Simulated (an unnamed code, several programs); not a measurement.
An ordered 4-atom cell of AlBAs2 on the zincblende lattice (R3m), relaxed with PBE in the unnamed code (plane waves, PAW): the symmetry is R3m (No. 160, trigonal); a = 3.715 Å, c = 18.718 Å in the conventional setting, 18.65 Å³ an atom. B has 4 As at 2.08–2.24 Å; Al has 4 As at 2.37–2.49 Å; As has 3 B at 2.24 Å and 1 Al at 2.49 Å; As has 1 B at 2.08 Å and 3 Al at 2.37 Å. The cell was then scaled with its shape and fractional coordinates held, which makes it stiffer than a relaxed compression. These are computed values for a spin-unpolarised cell that may be hypothetical; none is a measurement.

```tsv
V (Å³/atom)	E (meV/atom)
17.526	20.81
18.645	0.00
19.204	4.32
19.764	16.56
```

**Question.** Pass a cubic E = c₀ + c₁u + c₂u² + c₃u³, with u = V − 18.785 Å³, through these points.

**Answer.** c₀ = 0.26, c₁ = +3.912, c₂ = 14.348, c₃ = -1.3681 (meV and Å³).

**Question.** Where is the minimum, and what bulk modulus follows?

**Answer.** dE/du = 0 at u = -0.134, so V₀ = 18.65 Å³. B = V₀ d²E/dV² = 18.65 × (2c₂ + 6c₃u) = 18.65 × 29.793 = 556 meV/Å³, and 1 meV/Å³ is 0.16022 GPa: 89 GPa. A third-order Birch-Murnaghan fit to all five points gives 18.65 Å³ and 88 GPa.

**Question.** Predict the energy and the pressure at the withheld volume, 18.086 Å³.

**Answer.** With u = -0.699: E ≈ 5.00 meV and P = −dE/dV ≈ +2.91 GPa. The run gives 4.96 meV and, from its stress, +2.90 GPa.

Run times: 5 of the runs behind this (PBE single point; inputs of 4 atoms) needed 2.8 to 3.3 s of wall time each (median 3 s), on 2 threads of Arm Neoverse V1. Launch command: `dft run input.yaml --threads 2 --pin off --max-ram 2764MiB --backend cpu --events-out ev --progress --plain --runs-dir out`. The hosts were shared, so the times are rough. The unnamed code was a development build.
